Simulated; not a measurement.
**Polymorphs and borrowed structures of SnPtI6**

SnPtI6 was placed in 7 structures, borrowed from other compounds or built from prototypes, and relaxed with PBEsol and then r2SCAN+rVV10 in a PAW code, symmetry kept. Energies are static, from a final single point; gaps are the least over its mesh and special points. All cells are spin-unpolarised, without nuclear motion, and some may be hypothetical.

```
                 start  ends in  volume (Å³/atom)  energy, r2SCAN+rVV10 (meV/atom)  gap, r2SCAN+rVV10 (eV)    shaken (PBEsol)
 BaTiF6 type (No. 166)     R-3m             42.67                               31                    0.08       falls 23 meV
TaNbAl6 type (No. 123)   P4/mmm             33.07                              685                   metal      falls 458 meV
  KCrF6 type (No. 148)      R-3             39.23                                0                    0.49  returns (8 atoms)
 MgTiF6 type (No. 148)      R-3             36.17                               27                    0.28  returns (8 atoms)
   TiCuF6 type (No. 2)      R-3             36.20                               27                    0.27  returns (8 atoms)
 MgZrF6 type (No. 225)    Fm-3m             46.69                              229                    0.11      falls 149 meV
 LaAlH6 type (No. 166)     R-3m             42.67                               31                    0.08       falls 23 meV
```
Energies count from the lowest cell; the last column tells what a randomly displaced small cell does when relaxed without symmetry, which tests only the distortions that fit it.

Of the symmetric cells the lowest is the one started from KCrF6 type (No. 148), which ends in R-3 (No. 148), 27 meV an atom below the next (MgTiF6 type (No. 148)). With PBEsol some shaken cells land within 15 meV an atom of the lowest symmetric one. Other structures, not tried here, could lie lower.

The start from TiCuF6 type (No. 2) relaxes into the same structure as MgTiF6 type (No. 148). The start from BaTiF6 type (No. 166) relaxes into the same structure as LaAlH6 type (No. 166). The cells shaken are PBEsol's, whose volumes can differ from those tabled by ten per cent. The falls are PBEsol's, in meV an atom on the shaken cell's own mesh; a cell that falls isn't a minimum, and its place in the table may change once it distorts.

The cells in order of energy (the first three):
- KCrF6 type (No. 148): R-3, 39.23 Å³ an atom. Sn is surrounded by 6 I at 3.18 Å; Pt is surrounded by 6 I at 2.70 Å; I is surrounded by 1 Pt at 2.70 Å and 1 Sn at 3.18 Å.
- MgTiF6 type (No. 148): R-3, 36.17 Å³ an atom. Sn has 6 I at 3.15 Å; Pt has 6 I at 2.70 Å; I has 1 Pt at 2.70 Å and 1 Sn at 3.15 Å.
- LaAlH6 type (No. 166): R-3m, 42.67 Å³ an atom. Sn has 6 I at 3.18 Å; Pt has 6 I at 2.69 Å; I has 1 Pt at 2.69 Å and 1 Sn at 3.18 Å.

The lowest symmetric cell:
```
CELL_PARAMETERS angstrom
5.94846 3.43434 2.56016
-5.94846 3.43434 2.56016
0.00000 -6.86869 2.56016
ATOMIC_POSITIONS crystal
Sn 0.00000 0.00000 0.00000
Pt 0.50000 0.50000 0.50000
I 0.50330 0.24989 0.14196
I 0.24989 0.14196 0.50330
I 0.85804 0.49670 0.75011
I 0.75011 0.85804 0.49670
I 0.49670 0.75011 0.85804
I 0.14196 0.50330 0.24989
```

No spin-orbit coupling is included; it can move band edges with weight on the heavy atoms by tenths of an eV.

Wall times with 8 atoms in the input: r2SCAN+rVV10 single point (7 runs), 20 s to 1.7 min each; r2SCAN+rVV10 relaxation (7 runs), 49 s to 3.3 min each; PBEsol relaxation (14 runs), 19 s to 10 min each. They ran on 4 threads of Arm Neoverse V1. Launch command: `dft run input.yaml --threads 4 --pin off --max-ram 4608MiB --backend cpu --events-out ev --progress --plain --runs-dir out`. This isn't a like-for-like benchmark. The hosts were shared with other jobs. The program was a development build.
